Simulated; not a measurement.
**What strain does to RbZnF₃ (cubic perovskite)**

RbZnF₃ in the cubic perovskite structure, relaxed with r2SCAN in a PAW code. Space group Pm-3m (No. 221), cubic; a = 4.107 Å in the conventional setting, 13.85 Å³ an atom. Around Rb lie 12 F at 2.90 Å; around Zn lie 6 F at 2.05 Å; around F lie 2 Zn at 2.05 Å and 4 Rb at 2.90 Å.

The axes x, y and z are those of this cell:
```
CELL_PARAMETERS angstrom
4.10679 0.00000 0.00000
0.00000 4.10679 0.00000
0.00000 0.00000 4.10679
ATOMIC_POSITIONS crystal
Rb 0.00000 0.00000 0.00000
Zn 0.50000 0.50000 0.50000
F 0.50000 0.50000 0.00000
F 0.50000 0.00000 0.50000
F 0.00000 0.50000 0.50000
```

Unstrained: The PBE gap is indirect, 3.874 eV (R to Γ), below the direct gap of 5.321 eV at Γ. The r2SCAN gap is indirect, 4.659 eV (R to Γ), below the direct gap of 6.222 eV at Γ. With HSE06 the valence top lies at R and the conduction bottom at Γ, 6.355 eV higher; the smallest vertical gap, at Γ, is 7.687 eV. Meshes: PBE 6×6×6, r2SCAN 6×6×6, HSE06 4×4×4. Strains are changes of length per length. After each strain the atoms were relaxed again with r2SCAN within the symmetry that the strain leaves, so tilts or polar shifts that break it weren't tested; points keep the names that they have in the unstrained zone. No spin polarisation. The prototype was imposed, so other structures may be more stable.

Changes of the least gap in eV (an overlap counts as a negative gap):
```csv
strain,volume change (%),space group,PBE,r2SCAN,HSE06,"energy rise, r2SCAN (meV/atom)"
uniaxial -4.0 % along z,-4.0,P4/mmm,+0.021,+0.020,+0.061,10.7
"epitaxial +2.5 % in the xy plane, free normal strain -2.00 %",+3.0,P4/mmm,-0.183,-0.194,-0.202,7.0
uniaxial +3.0 % along x,+3.0,P4/mmm,-0.157,-0.165,-0.178,4.7
isotropic -1.5 % on every length,-4.4,Pm-3m,+0.143,+0.149,+0.182,7.8
```

Uniaxial -4.0 % along z, other directions held. HSE06: the gap goes from 6.355 to 6.416 eV (+0.061 eV). Stress change with r2SCAN, compression positive: xx +2.61, yy +2.61, zz +6.63 GPa.

Epitaxial +2.5 % in the xy plane, free normal strain -2.00 %. HSE06: the gap goes from 6.355 to 6.153 eV (-0.202 eV). Stress change with r2SCAN, compression positive: xx -3.11, yy -3.11, zz +0.02 GPa.

Uniaxial +3.0 % along x, other directions held. HSE06: the gap goes from 6.355 to 6.177 eV (-0.178 eV). Stress change with r2SCAN, compression positive: xx -3.46, yy -1.59, zz -1.59 GPa.

Isotropic -1.5 % on every length. HSE06: the gap goes from 6.355 to 6.537 eV (+0.182 eV). Stress change with r2SCAN, compression positive: xx +4.20, yy +4.20, zz +4.20 GPa. For HSE06, dE_g/d ln V = -4.0 eV over this step.

The meshes of the hybrids are coarse, so their gaps aren't converged to the digits shown.

Wall-clock times with 5 atoms in the input: PBE single point (5 runs), 1.6 to 3.2 s each; r2SCAN single point (5 runs), 3.7 to 7.6 s each; HSE06 single point (5 runs), 37 to 46 s each. They ran on 2 threads (processor not recorded). Launch command: `dft run input.yaml --threads 2 --pin off --max-ram 2211MiB --backend cpu --events-out ev --progress --plain --runs-dir out`. The times give a sense of scale, and aren't a controlled comparison. The program was a development build.
